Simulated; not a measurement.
Is this InGa3As4 stable against decomposition?

The calculation used DFT PBE, scalar-relativistic, plane waves, PAW. All cells share a 420 eV cutoff and Γ-centred k meshes spaced at most about 0.3 Å⁻¹ (about 0.25 or finer for metals, 2π included). No spin polarisation.

The zero of energy is the elements' standard structures at the same level; no fitted shifts are applied.

Temperature and zero-point effects are left out. For metals, differences of a few meV/atom aren't resolved. The reference form of As is held partly by dispersion forces, which this level lacks.

The competitors are the elements and 6 reference phases of this chemical system (from databases or known types: GaAs, In2GaAs3, In3Ga, InAs, InGa, InGaAs2), relaxed at the same level; other known phases may be missing.

The candidate was reached from: In and Ga ordered on zinc blende sites.

```cif
data_structure
_symmetry_space_group_name_H-M 'P-4m2'
_symmetry_Int_Tables_number 115
_cell_length_a 4.1341
_cell_length_b 4.1341
_cell_length_c 11.7605
_cell_angle_alpha 90.000
_cell_angle_beta 90.000
_cell_angle_gamma 90.000
_cell_volume 201.00
loop_
_atom_site_label
_atom_site_type_symbol
_atom_site_symmetry_multiplicity
_atom_site_Wyckoff_symbol
_atom_site_fract_x
_atom_site_fract_y
_atom_site_fract_z
_atom_site_occupancy
In1 In 1 a 0.00000 0.00000 0.00000 1
Ga1 Ga 2 f 0.50000 0.50000 0.25905 1
Ga2 Ga 1 d 0.00000 0.00000 0.50000 1
As1 As 2 g 0.50000 0.00000 0.37959 1
As2 As 2 g 0.50000 0.00000 0.86029 1
```

The lowest competing mixture at this composition:

```json
{"phase": "GaAs", "space group": "F-43m (No. 216)", "source": "COD", "share of atoms": "0.7500", "ΔE_f (eV/atom)": "-0.352"}
{"phase": "InAs", "space group": "F-43m (No. 216)", "source": "Materials Project", "share of atoms": "0.2500", "ΔE_f (eV/atom)": "-0.244"}
```

Question: What are the hull's energy here, the candidate's formation energy and its margin?

Answer: The hull lies at -0.325 eV/atom, the weighted sum of the last column. The candidate has -0.310 eV/atom, which is 15 meV/atom above it. The candidate matches no cell in the subsets of the Crystallography Open Database and the Materials Project at hand. Such a margin is small enough for a metastable phase. Whether it is a true minimum wasn't tested by phonons.
